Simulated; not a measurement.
# Si on Ni(111): change of the work function, part 2 of 5

Aim: the work function of Ni(111) at several coverages of Si (hcp site), and the dipole that each adsorbate carries.

Plane-wave DFT, PBE-D3(BJ), built-in PAW.

So far, work function, upper face (eV): step 2 (the clean slab) 5.07.

**3. Adsorbate added, k-mesh 7×7×1, coverage 0.25 ML**

System of this step: Si/Ni(111). The cell holds 17 atoms: 16 Ni and 1 Si. Cell: a = 4.978 Å, b = 4.978 Å, c = 26.024 Å, α = 90.0°, β = 90.0°, γ = 60.0°. Vacuum lies along c.

The clean slab as it ended is repeated in the plane and the adsorbate is set on one face; the cell's size fixes the coverage, and the k-mesh shrinks with it to keep the sampling density about even. Adsorbate and upper layers relax, since the dipole depends on the height.

Contents of input.yaml:

```yaml
crystal:
  lattice:
    - [4.9780317395, 0.0, 0.0]
    - [2.4890158698, 4.3111019473, 0.0]
    - [0.0, 0.0, 26.0242230792]
  atoms:
    - { symbol: Ni, position: [0.0, 0.0, 0.3458316497], spin: 0.7 }
    - { symbol: Ni, position: [0.1666666667, 0.1666666667, 0.4239232392], spin: 0.7 }
    - { symbol: Ni, position: [0.3333333333, 0.3333333333, 0.500490187], spin: 0.71 }
    - { symbol: Ni, position: [0.0, 0.0, 0.5770915517], spin: 0.7 }
    - { symbol: Ni, position: [0.0, 0.5, 0.3458316497], spin: 0.7 }
    - { symbol: Ni, position: [0.1666666667, 0.6666666667, 0.4239232392], spin: 0.7 }
    - { symbol: Ni, position: [0.3333333333, 0.8333333333, 0.500490187], spin: 0.71 }
    - { symbol: Ni, position: [0.0, 0.5, 0.5770915517], spin: 0.7 }
    - { symbol: Ni, position: [0.5, 0.0, 0.3458316497], spin: 0.7 }
    - { symbol: Ni, position: [0.6666666667, 0.1666666667, 0.4239232392], spin: 0.7 }
    - { symbol: Ni, position: [0.8333333333, 0.3333333333, 0.500490187], spin: 0.71 }
    - { symbol: Ni, position: [0.5, 0.0, 0.5770915517], spin: 0.7 }
    - { symbol: Ni, position: [0.5, 0.5, 0.3458316497], spin: 0.7 }
    - { symbol: Ni, position: [0.6666666667, 0.6666666667, 0.4239232392], spin: 0.7 }
    - { symbol: Ni, position: [0.8333333333, 0.8333333333, 0.500490187], spin: 0.71 }
    - { symbol: Ni, position: [0.5, 0.5, 0.5770915517], spin: 0.7 }
    - { symbol: Si, position: [0.3333333333, 0.3333333333, 0.6541683503] }
magnetization:
  spin_polarized: true
kpoints:
  mp_grid: { grid: [7, 7, 1] }
hamiltonian:
  xc: pbe
  dispersion: d3bj
scf:
  occupations: { method: fermi_dirac, width: 0.1 }
  convergence: { dr2_threshold: 1.0e-08 }
efield:
  axis: 3
  dipole_correction: true
  ramp_position: 0.97
  ramp_width: 0.06
relax:
  f_tol: 0.02
  max_steps: 60
  constraints: [{ sites: [0, 1, 4, 5, 8, 9, 12, 13] }]
output:
  bader: true
  dos: { projected: true, e_range: [-8, 4] }
  write_potential: true
  write_density: true
  volumetric_format: npy
  elf: true
```

Command:

```sh
$ dft run input.yaml --threads 8 --pin off --max-ram 12288MiB --backend cpu --events-out ev --progress --plain --runs-dir out
```

Numbers of over 12 decimals in the logs are rounded to 6 here.

Log:

```text
[...]
Crystal: 17 atoms, lattice volume = 558.501 Å³
Basis set: ecut = 420 eV, 10941 PW (Γ), exchange–correlation on 72×72×360 points (8 copies of the dense FFT grid, shifted against one another)
Bands: 182, of which v1, the nominal top of the filled ones, is band 146 counted from 1 (145 counted from 0)
Symmetry: 6 space group operations
k-points: 8 of 49 (time reversal used)
[...]
Starting moments: Σ|m| = 11.24 μB on 16 of 17 sites
[...]
SCF iter   1: F=—  HF=-94056.886892 eV  |F-HF|=—  |Δ(HF+E_count)|=         —  Δρ=2.50e-2 (↑1.13e-2 ↓2.50e-2)  dr2=2.42e1  dr2_m=7.25e-1  M=11.326 μB ∫|m|=12.050 μB  β_m=1.00  ethr=3.10e-3  p=-0.000 e·Å  D=-8.26e-7 V/Å  ΔV_dip=0.00 eV  dr2_dipole=2.92e0  V_vac-E_F(+/−)=7.12/7.12 eV  ⟨swp⟩=9.1  Hψ=14199  notcnv=0  defer=208
[...]
SCF iter  19: F=-94072.623477 eV  HF=-94072.623477 eV  |F-HF|=9.85e-9  |Δ(HF+E_count)|=   6.82e-9  Δρ=5.79e-7 (↑2.22e-7 ↓5.79e-7)  dr2=8.52e-9  dr2_m=2.23e-10  M=9.157 μB ∫|m|=10.774 μB  ethr=2.03e-12  p=0.042 e·Å  D=1.35e-2 V/Å  ΔV_dip=-0.35 eV  dr2_dipole=1.57e-9  V_vac-E_F(+/−)=4.72/5.07 eV  ⟨swp⟩=13.6  Hψ=20422  notcnv=0
SCF 1 converged in 19 iterations: F = -94072.623477 eV  dr2 = 8.52e-9
[...]
relax step   1: F+E_penalty+E_count = -94072.62347728 eV  Δ(F+E_penalty+E_count) = +0.000e0 eV  max|allowed force component| = 2.519e0 eV/Å  Δτ_max = 0.0000 Å  (19 SCF iters, accepted)
[...]
SCF iter  14: F=-94072.998442 eV  HF=-94072.998442 eV  |F-HF|=1.85e-9  |Δ(HF+E_count)|=   1.68e-8  Δρ=3.22e-7 (↑1.56e-7 ↓3.22e-7)  dr2=2.83e-9  dr2_m=8.83e-11  M=8.923 μB ∫|m|=10.469 μB  ethr=1.00e-12  p=0.032 e·Å  D=1.03e-2 V/Å  ΔV_dip=-0.27 eV  dr2_dipole=6.59e-10  V_vac-E_F(+/−)=4.80/5.07 eV  ⟨swp⟩=11.2  Hψ=19452  notcnv=0
SCF 2 converged in 14 iterations: F = -94072.998442 eV  dr2 = 2.83e-9
relax step   2: F+E_penalty+E_count = -94072.99844225 eV  Δ(F+E_penalty+E_count) = -3.750e-1 eV  max|allowed force component| = 1.471e0 eV/Å  Δτ_max = 0.1779 Å  (14 SCF iters, accepted)
SCF iter   1: F=—  HF=-94073.143092 eV  |F-HF|=—  |Δ(HF+E_count)|=         —  Δρ=3.07e-3 (↑3.07e-3 ↓2.31e-3)  dr2=1.86e-1  dr2_m=2.21e-2  M=8.783 μB ∫|m|=10.297 μB  β_m=1.00  ethr=1.03e-3  p=0.032 e·Å  D=1.03e-2 V/Å  ΔV_dip=-0.27 eV  dr2_dipole=4.14e-2  V_vac-E_F(+/−)=4.82/5.08 eV  ⟨swp⟩=4.6  Hψ=6090  notcnv=0  defer=286
[...]
SCF iter  14: F=-94073.121362 eV  HF=-94073.121362 eV  |F-HF|=9.74e-9  |Δ(HF+E_count)|=   1.42e-8  Δρ=3.64e-7 (↑2.17e-7 ↓3.64e-7)  dr2=1.59e-9  dr2_m=1.51e-10  M=8.686 μB ∫|m|=10.152 μB  ethr=1.39e-12  p=0.032 e·Å  D=1.05e-2 V/Å  ΔV_dip=-0.27 eV  dr2_dipole=9.78e-11  V_vac-E_F(+/−)=4.79/5.06 eV  ⟨swp⟩=11.3  Hψ=20777  notcnv=0
SCF 3 converged in 14 iterations: F = -94073.121362 eV  dr2 = 1.59e-9
[...]
relax step   3: F+E_penalty+E_count = -94073.12136182 eV  Δ(F+E_penalty+E_count) = -1.229e-1 eV  max|allowed force component| = 5.665e-1 eV/Å  Δτ_max = 0.1951 Å  (14 SCF iters, accepted)
[...]
relax step   4: F+E_penalty+E_count = -94073.13741659 eV  Δ(F+E_penalty+E_count) = -1.605e-2 eV  max|allowed force component| = 7.601e-2 eV/Å  Δτ_max = 0.0411 Å  (15 SCF iters, accepted)
SCF iter   1: F=—  HF=-94073.138425 eV  |F-HF|=—  |Δ(HF+E_count)|=         —  Δρ=2.55e-4 (↑1.69e-4 ↓2.55e-4)  dr2=6.11e-4  dr2_m=1.41e-4  M=8.734 μB ∫|m|=10.212 μB  β_m=1.00  ethr=1.17e-6  p=0.031 e·Å  D=1.01e-2 V/Å  ΔV_dip=-0.26 eV  dr2_dipole=1.31e-7  V_vac-E_F(+/−)=4.80/5.07 eV  ⟨swp⟩=3.0  Hψ=5722  notcnv=0  defer=262
[...]
SCF iter  11: F=-94073.138078 eV  HF=-94073.138078 eV  |F-HF|=9.74e-9  |Δ(HF+E_count)|=   3.39e-9  Δρ=6.77e-7 (↑2.12e-7 ↓6.77e-7)  dr2=8.79e-9  dr2_m=3.40e-10  M=8.735 μB ∫|m|=10.212 μB  ethr=1.00e-12  p=0.031 e·Å  D=1.01e-2 V/Å  ΔV_dip=-0.26 eV  dr2_dipole=1.70e-9  V_vac-E_F(+/−)=4.80/5.07 eV  ⟨swp⟩=9.2  Hψ=17391  notcnv=0
SCF 5 converged in 11 iterations: F = -94073.138078 eV  dr2 = 8.79e-9
relax step   5: F+E_penalty+E_count = -94073.13807758 eV  Δ(F+E_penalty+E_count) = -6.610e-4 eV  max|allowed force component| = 1.458e-2 eV/Å  Δτ_max = 0.0042 Å  (11 SCF iters, accepted)
NSCF: frozen V_eff on 8 k-points
[...]
SCF converged after 11 iterations
Magnetization: 8.7347 μB (150.3674 up, 141.6326 down)
Absolute magnetization: 10.2226 μB (∫|ρ↑−ρ↓|, with the PAW one-centre terms)
[...]
Per-site moments (μB) at R_I (Å): [(0.705095, 1.026719), (0.697647, 1.010125), (0.635510, 1.010125), (0.558886, 1.024377), (0.696174, 1.026719), (0.697647, 1.010125), (0.620578, 1.013094), (0.245878, 0.913088), (0.696174, 1.026719), (0.697647, 1.010125), (0.620578, 1.013094), (0.245878, 0.913088), (0.696174, 1.026719), (0.699778, 1.016938), (0.620578, 1.013094), (0.245878, 0.913088), (-0.024875, 0.913088)]
Free energy (F): -94073.138078 eV
[...]
Internal energy: -94072.231688 eV  (E = F + TS)
E sigma→0 (E₀):  -94072.684883 eV
Entropy (-TS):   -0.906390 eV (-53.317 meV/atom)
Fermi energy:    2.692160 eV
Dipole field:    D = 0.010090 V/Å  (p = 0.031142 e·Å, saw-weighted, corrected)
Work function:   Φ+ = 4.8024 eV   Φ− = 5.0650 eV
[...]
--- Forces (eV/Å), atoms counted from 1 ---
  atom   1  Ni     0.00000000    -0.00000000     0.20301269
  atom   2  Ni    -0.01472645    -0.00850232    -0.25565544
  atom   3  Ni    -0.00000000     0.00000000     0.00074108
  atom   4  Ni     0.00000000     0.00000000     0.00057270
  atom   5  Ni     0.00502217    -0.00289955     0.21990306
  atom   6  Ni     0.00000000     0.01700464    -0.25565544
  atom   7  Ni    -0.00774370     0.00447083    -0.00057554
  atom   8  Ni    -0.01262992     0.00729189     0.00190507
  atom   9  Ni     0.00000000     0.00579910     0.21990306
  atom  10  Ni     0.01472645    -0.00850232    -0.25565544
  atom  11  Ni    -0.00000000    -0.00894165    -0.00057554
  atom  12  Ni    -0.00000000    -0.01458378     0.00190507
  atom  13  Ni    -0.00502217    -0.00289955     0.21990306
  atom  14  Ni    -0.00000000    -0.00000000    -0.09308692
  atom  15  Ni     0.00774370     0.00447083    -0.00057554
  atom  16  Ni     0.01262992     0.00729189     0.00190507
  atom  17  Si     0.00000000     0.00000000    -0.00794302
  max |Σ_I F_I| component: 2.80e-5 eV/Å
--- Band table (eV; the first three rows and the last of 16) ---
  k-point 0 ↑: bands = [... 142 lower, 2.2840, 2.2840, 2.2851, 2.3736, 2.4445, 2.4445, 2.4659, 2.6755, ... 32 higher]
  k-point 1 ↑: bands = [... 142 lower, 2.1653, 2.1770, 2.2069, 2.2652, 2.2886, 2.3704, 2.3743, 2.7858, ... 32 higher]
  k-point 2 ↑: bands = [... 142 lower, 2.0594, 2.1052, 2.1184, 2.1410, 2.1762, 2.1943, 2.2154, 2.2257, ... 32 higher]
  k-point 7 ↓: bands = [... 142 lower, 2.6956, 2.7191, 2.7331, 2.7434, 2.7751, 2.7863, 2.8190, 2.8350, ... 32 higher]
--- Relaxed structure (5 steps of the walk, 5 accepted, 0 SCFs on fresh bases) ---
  F+E_penalty+E_count = -94073.13807758 eV   max|allowed force component| = 1.458e-2 eV/Å
  atoms:
    - { symbol: Ni, position: [1.3061447348317426e-17, 1.3061447348317424e-17, 0.345832] }
    - { symbol: Ni, position: [0.166667, 0.166667, 0.423923] }
    - { symbol: Ni, position: [0.333333, 0.333333, 0.500114] }
    - { symbol: Ni, position: [1.3242672929420067e-17, 1.3242672929416423e-17, 0.578714] }
    - { symbol: Ni, position: [0.0, 0.500000, 0.345832] }
    - { symbol: Ni, position: [0.166667, 0.666667, 0.423923] }
    - { symbol: Ni, position: [0.330866, 0.834567, 0.500601] }
    - { symbol: Ni, position: [-0.00840974, 0.504205, 0.577873] }
    - { symbol: Ni, position: [0.500000, 1.3061447348721322e-17, 0.345832] }
    - { symbol: Ni, position: [0.666667, 0.166667, 0.423923] }
    - { symbol: Ni, position: [0.834567, 0.330866, 0.500601] }
    - { symbol: Ni, position: [0.504205, -0.00840974, 0.577873] }
    - { symbol: Ni, position: [0.500000, 0.500000, 0.345832] }
    - { symbol: Ni, position: [0.666667, 0.666667, 0.423923] }
    - { symbol: Ni, position: [0.834567, 0.834567, 0.500601] }
    - { symbol: Ni, position: [0.504205, 0.504205, 0.577873] }
    - { symbol: Si, position: [0.333333, 0.333333, 0.641353] }
--- Bader charges: 17 sites ---
  site symbol  charge [e]  shift [e]    m [muB]
     0     Ni     -0.0291     0.0001     0.6624
     1     Ni      0.0291     0.0001     0.6584
     2     Ni      0.0234     0.0002     0.6027
     3     Ni      0.0529     0.0002     0.5432
     4     Ni     -0.0265     0.0001     0.6527
     5     Ni      0.0291     0.0001     0.6584
     6     Ni      0.0076     0.0000     0.5872
     7     Ni     -0.2065     0.0006     0.2138
     8     Ni     -0.0265     0.0001     0.6527
     9     Ni      0.0291     0.0001     0.6584
    10     Ni      0.0075     0.0000     0.5872
    11     Ni     -0.2065     0.0006     0.2138
    12     Ni     -0.0265     0.0001     0.6527
    13     Ni      0.0299     0.0001     0.6609
    14     Ni      0.0076     0.0000     0.5872
    15     Ni     -0.2065     0.0006     0.2138
    16     Si      0.5122     0.0013    -0.0707
  estimated error of the sums over rays = 3.6e-4 e
```

The job ended after 5.6 min (8 threads of Intel Xeon Platinum 8259CL at 2.50GHz (Skylake/Cascade Lake), shared host; peak memory 4.8 GiB).

Relaxation path:

| step | energy less that of the first step (eV) | largest force component (eV/Å) |
| --- | --- | --- |
| 1 | 0.0000 | 2.5191 |
| 2 | -0.3750 | 1.4708 |
| 3 | -0.4979 | 0.5665 |
| 4 | -0.5139 | 0.0760 |
| 5 | -0.5146 | 0.0146 |

Forces are held to the 6 operations that the run works with; a distortion that breaks them can't arise in this run.

The atoms that moved most (Å):

| atom | dx | dy | dz | length |
| --- | --- | --- | --- | --- |
| Si17 | 0.000 | 0.000 | -0.333 | 0.333 |
| Ni4 | 0.000 | 0.000 | 0.042 | 0.042 |
| Ni8 | -0.031 | 0.018 | 0.020 | 0.042 |
| Ni16 | 0.031 | 0.018 | 0.020 | 0.042 |
| Ni12 | 0.000 | -0.036 | 0.020 | 0.042 |
| Ni11 | 0.000 | -0.011 | 0.003 | 0.011 |
| Ni7 | -0.009 | 0.005 | 0.003 | 0.011 |
| Ni15 | 0.009 | 0.005 | 0.003 | 0.011 |

The relaxed structure:

```xyz
17
Lattice="4.9780 0.0000 0.0000 2.4890 4.3111 0.0000 0.0000 0.0000 26.0242" Properties=species:S:1:pos:R:3
Ni    0.0000    0.0000    9.0000
Ni    1.2445    0.7185   11.0323
Ni    2.4890    1.4370   13.0151
Ni    0.0000    0.0000   15.0606
Ni    1.2445    2.1556    9.0000
Ni    2.4890    2.8741   11.0323
Ni    3.7243    3.5979   13.0278
Ni    1.2131    2.1737   15.0387
Ni    2.4890    0.0000    9.0000
Ni    3.7335    0.7185   11.0323
Ni    4.9780    1.4264   13.0278
Ni    2.4890   -0.0363   15.0387
Ni    3.7335    2.1556    9.0000
Ni    4.9780    2.8741   11.0323
Ni    6.2318    3.5979   13.0278
Ni    3.7649    2.1737   15.0387
Si    2.4890    1.4370   16.6907
```

This step gave:

```yaml
energy_at_zero_smearing: -94072.6849 eV
total_moment: 8.735 μB
work_function_upper_face: 4.802 eV
work_function_lower_face: 5.065 eV
dipole_along_the_normal: 0.03114 e·Å
step_between_the_vacuum_levels: -0.2626 eV
```

Running mean over 2.032 Å of the planar mean; the ramp of the sawtooth is left out. Table of electron's electrostatic potential energy less the Fermi level by z:

z (Å), electron's electrostatic potential energy less the Fermi level (eV) and a bar from the least value:
```
      3.5        5.1 ##############################
      4.0        5.1 ##############################
      4.5        5.1 ##############################
      5.0        5.1 ##############################
      5.5        5.1 ##############################
      6.0        5.0 ##############################
      6.5        4.9 ##############################
      7.0        4.4 #############################
      7.5        2.2 #########################
      8.0       -3.2 ##############
      8.5       -8.4 #####
      9.0      -10.1 ##
      9.5      -10.3 #
     10.0      -10.3 #
     10.5      -10.4 #
     11.0      -10.4 #
     11.5      -10.7 
     12.0      -10.9 
     12.5      -10.7 
     13.0      -10.4 #
     13.5      -10.4 #
     14.0      -10.5 #
     14.5      -10.4 #
     15.0      -10.4 #
     15.5      -10.0 ##
     16.0       -6.6 ########
     16.5       -1.9 #################
     17.0        0.4 #####################
     17.5        1.8 ########################
     18.0        3.4 ###########################
     18.5        4.4 #############################
     19.0        4.7 #############################
     19.5        4.8 #############################
     20.0        4.8 #############################
     20.5        4.8 #############################
     21.0        4.8 ##############################
     21.5        4.8 ##############################
     22.0        4.8 ##############################
     22.5        4.8 ##############################
```

The density of states has structure finer than the step of the table below, so its rows give means over 0.25 eV, whole bins alone (the curve runs from -8 to 1.98 eV). Peaks (eV: height): total -2.140: 65.1, -1.560: 72.7, -1.500: 55.5, -1.440: 57.5, -1.290: 53.6, -0.630: 70.8, 0.060: 64.9; up -2.140: 42.8, -1.560: 37.5, -1.440: 32.9, -1.110: 29.6, -1.050: 30.4, -0.960: 29.2, -0.570: 39.4; down -1.770: 29.3, -1.560: 35.2, -1.500: 42.0, -1.290: 31.2, -0.630: 32.8, -0.030: 28.7, 0.060: 55.2.

The density of states by energy, zero at the Fermi level; means over each step; values in states/eV a cell:

| energy (eV) | total | up | down |
| --- | --- | --- | --- |
| -7.75 | 1.21 | 0.610 | 0.598 |
| -7.50 | 1.22 | 0.610 | 0.608 |
| -7.25 | 1.22 | 0.618 | 0.599 |
| -7.00 | 1.45 | 0.737 | 0.715 |
| -6.75 | 1.77 | 0.799 | 0.966 |
| -6.50 | 1.57 | 0.778 | 0.791 |
| -6.25 | 3.53 | 1.78 | 1.75 |
| -6.00 | 2.22 | 1.12 | 1.10 |
| -5.75 | 2.37 | 1.37 | 0.997 |
| -5.50 | 3.11 | 1.61 | 1.50 |
| -5.25 | 2.95 | 1.83 | 1.13 |
| -5.00 | 5.53 | 3.23 | 2.29 |
| -4.75 | 7.72 | 4.54 | 3.19 |
| -4.50 | 10.9 | 7.75 | 3.15 |
| -4.25 | 14.1 | 6.95 | 7.19 |
| -4.00 | 20.4 | 14.7 | 5.67 |
| -3.75 | 23.9 | 14.0 | 9.86 |
| -3.50 | 23.0 | 12.8 | 10.2 |
| -3.25 | 25.8 | 12.6 | 13.2 |
| -3.00 | 26.4 | 13.2 | 13.3 |
| -2.75 | 27.5 | 16.9 | 10.6 |
| -2.50 | 37.1 | 22.0 | 15.1 |
| -2.25 | 44.0 | 28.4 | 15.6 |
| -2.00 | 41.9 | 22.4 | 19.5 |
| -1.75 | 40.4 | 15.8 | 24.6 |
| -1.50 | 51.3 | 23.6 | 27.6 |
| -1.25 | 41.1 | 23.1 | 18.0 |
| -1.00 | 46.0 | 26.6 | 19.4 |
| -0.75 | 47.6 | 29.5 | 18.1 |
| -0.50 | 46.2 | 22.9 | 23.3 |
| -0.25 | 25.2 | 4.28 | 20.9 |
| 0.00 | 31.3 | 3.32 | 27.9 |
| 0.25 | 22.8 | 3.78 | 19.0 |
| 0.50 | 8.04 | 3.11 | 4.93 |
| 0.75 | 7.35 | 2.62 | 4.73 |
| 1.00 | 8.44 | 5.08 | 3.35 |
| 1.25 | 7.32 | 3.34 | 3.98 |
| 1.50 | 5.94 | 1.52 | 4.42 |
| 1.75 | 4.81 | 3.41 | 1.40 |

Projected DOS per atom over height of the atomic layer and energy from the Fermi level. Layers: Ni4 Ni4 Ni4 Ni4 Si from below.

Ten even steps from '_' (0.02 states/eV) to '@' (3.52 states/eV), each cell a mean:
```
________::
________--
______..::
::::::..::
++======..
##**##%%..
@@##**##..
@@**####..
%%++**%%..
########::
==++==++..
--======..
::====--..
..----::__
..::....__
__..______
__________
__________
__________
__________
__________
________..
```
Columns: height of the atomic layer (Å) from 9 to 16.7 (not evenly spaced); rows upwards: energy from the Fermi level (eV) from -7.96 to 1.95.

Projected DOS per atom, spin up over height of the atomic layer and energy from the Fermi level. Layers: Ni4 Ni4 Ni4 Ni4 Si from below.

Ten even steps from '_' (0.01 states/eV) to '@' (2.04 states/eV), each cell a mean:
```
________::
________::
________::
______..::
______....
++**####..
@@##**##..
##++****..
##====**..
%%%%##%%::
==++====..
--------..
::====::__
..==--::__
..::::..__
__..______
__________
__________
__________
__________
__________
________..
```
Columns: height of the atomic layer (Å) from 9 to 16.7 (not evenly spaced); rows upwards: energy from the Fermi level (eV) from -7.96 to 1.95.

Projected DOS per atom, spin down over height of the atomic layer and energy from the Fermi level. Layers: Ni4 Ni4 Ni4 Ni4 Si from below.

Ten even steps from '0' (0.01 states/eV) to '9' (1.92 states/eV), each cell a mean:
```
00001
00003
10012
33321
88861
85671
65561
96661
66681
34452
33341
24431
13321
12210
01100
00000
00000
00000
00000
00000
00000
00001
```
Columns: height of the atomic layer (Å) from 9 to 16.7 (not evenly spaced); rows upwards: energy from the Fermi level (eV) from -7.96 to 1.95.

Site moment by atom:

| atom | site moment (μB) |
| --- | --- |
| Ni1 | 0.705 |
| Ni2 | 0.698 |
| Ni3 | 0.636 |
| Ni4 | 0.559 |
| Ni5 | 0.696 |
| Ni6 | 0.698 |
| Ni7 | 0.621 |
| Ni8 | 0.246 |
| Ni9 | 0.696 |
| Ni10 | 0.698 |
| Ni11 | 0.621 |
| Ni12 | 0.246 |
| Ni13 | 0.696 |
| Ni14 | 0.700 |
| Ni15 | 0.621 |
| Ni16 | 0.246 |
| Si17 | -0.025 |

Spin density in the ca plane at fractional y = 0.331, with atoms of Ni and Si within 0.2 Å of it.

Ten even steps from '0' (0.0 e/Å³) to '9' (1.8 e/Å³), each cell a mean:
```
00000000000000110000000000000000000000000000
00000000000002850000000000000000000000000000
00000000000002630000000000000000000000000000
00000000000000100000000000000000000000000000
00000000000000000000000000000000000000000000
00000000000000000000000000000000000000000000
00000000000000000000000000000000000000000000
00000000000001420000000000000000000000000000
00000000000003950000000000000000000000000000
00000000000001310000000000000000000000000000
00000000000000000000000000000000000000000000
00000000000000000000000000000000000000000000
00000000000000000000000000000000000000000000
```
Columns run along c (16.0 Å, from fractional 0.30 to 0.92 of the cell), rows up along a (5.0 Å). Atoms in or near the plane, at fractional coordinates: Ni at (0.50, 0.33), Ni at (0.50, 0.83), Si at (0.64, 0.33).

Valence density in the ca plane at fractional y = 0.331, with atoms of Ni and Si within 0.2 Å of it. It is the smooth field of the valence electrons, not physical close to the nuclei.

Ten steps, logarithmic in the rise over the least value, from '0' (0 e/Å³) to '9' (41 e/Å³), each cell a mean:
```
00111101111114652111110000000000000000000000
00011000111127984111100000000000000000000000
00011000111126984111100000000000000000000000
00111101111113542111110000000000000000000000
00222111232111111112211000000000000000000000
01232111232111111112321110000000000000000000
00121111121112431111211111100000000000000000
00111000111126873111111101110000000000000000
00011000111127984111111100110000000000000000
00111001111125763111111101100000000000000000
00121111221112321111211111100000000000000000
01232111332111111112321100000000000000000000
00222111222111111112211000000000000000000000
```
Columns run along c (16.0 Å, from fractional 0.30 to 0.92 of the cell), rows up along a (5.0 Å). Atoms in or near the plane, at fractional coordinates: Ni at (0.50, 0.33), Ni at (0.50, 0.83), Si at (0.64, 0.33).

[end of part 2 of 5]

[Logs are printed without paths, hosts, clocks, repeated set-up lines and the standing remarks that a program may print on its own settings, such as how far it seeks lower states.]

[Hosts, paths, dates, database ids (printed as entryN), source tags and the programs' standing remarks are cut or masked in the printed files.]

[Maps of the electrostatic potential energy from the program leave out the sawtooth potential of an applied field or a dipole correction, so their vacuum need not be flat; planar profiles and work functions include it.]

[The density of states shown here was stored with 400 of the rows of the run's finer table, so its peaks can read low, often by over a quarter, or be missed, and its means over a window can be off by a tenth or more.]
